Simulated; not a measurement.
This guess for ScGa2N3 is about to be relaxed.

```cif
data_structure
_symmetry_space_group_name_H-M 'I-4m2'
_symmetry_Int_Tables_number 119
_cell_length_a 3.4407
_cell_length_b 3.4407
_cell_length_c 14.5976
_cell_angle_alpha 90.000
_cell_angle_beta 90.000
_cell_angle_gamma 90.000
_cell_volume 172.81
loop_
_atom_site_label
_atom_site_type_symbol
_atom_site_symmetry_multiplicity
_atom_site_Wyckoff_symbol
_atom_site_fract_x
_atom_site_fract_y
_atom_site_fract_z
_atom_site_occupancy
Sc1 Sc 2 b 0.50000 0.50000 0.00000 1
Ga1 Ga 4 e 0.50000 0.50000 0.33333 1
N1 N 4 f 0.50000 0.00000 0.41667 1
N2 N 2 c 0.00000 0.50000 0.25000 1
```

All numbers below come from DFT PBE, scalar-relativistic, plane waves, PAW. Cutoff 420 eV, Gaussian smearing, Γ-centred meshes. Cell and atoms relax first on a coarse mesh and then on a converged one. In between, the cell is made exact in the group found at 0.06 Å. The steps can't lower the symmetry of their start. No spin polarisation.

A guess keeps its type if space group and coordination stay and the shape of the cell changes little (axis ratios within about 15 %, angles within 6°); the volume may change.

Task: Does this structure survive the relaxation?

Result: It keeps its type. The symmetry stays I-4m2 (No. 119). The volume per atom shrinks by 11.8 %, from 14.4 to 12.7 Å³. The shortest distance goes from 2.11 Å (Ga–N and Sc–N) to 1.99 Å (Ga–N). The ratio c/a of the conventional cell changes by a factor of 1.00. Counting neighbours within 15 % of an atom's shortest distance, the start has Ga 4, N 4, Sc 4 and the end Ga 4, N 4, Sc 4.

The last run used a 12×12×12 mesh for its 6-atom cell and Gaussian smearing of 0.02 eV. A later test with randomly moved atoms came back to the same energy, though modes that don't fit the test's cell weren't probed.

Wall-clock times with 6 atoms in the input, where recorded: PBE single point, 25 s; PBE cell relaxation (2 runs), 2.6 to 4.7 min each. They ran on one thread of Intel Xeon at 2.5 GHz (Skylake/Cascade Lake). Launch command: `dft run input.yaml --threads 1 --pin off --max-ram 2560MiB --backend cpu --events-out ev --progress --plain --runs-dir out`. Each time covers all that its run computed. The hosts were shared, and the program was a development build.
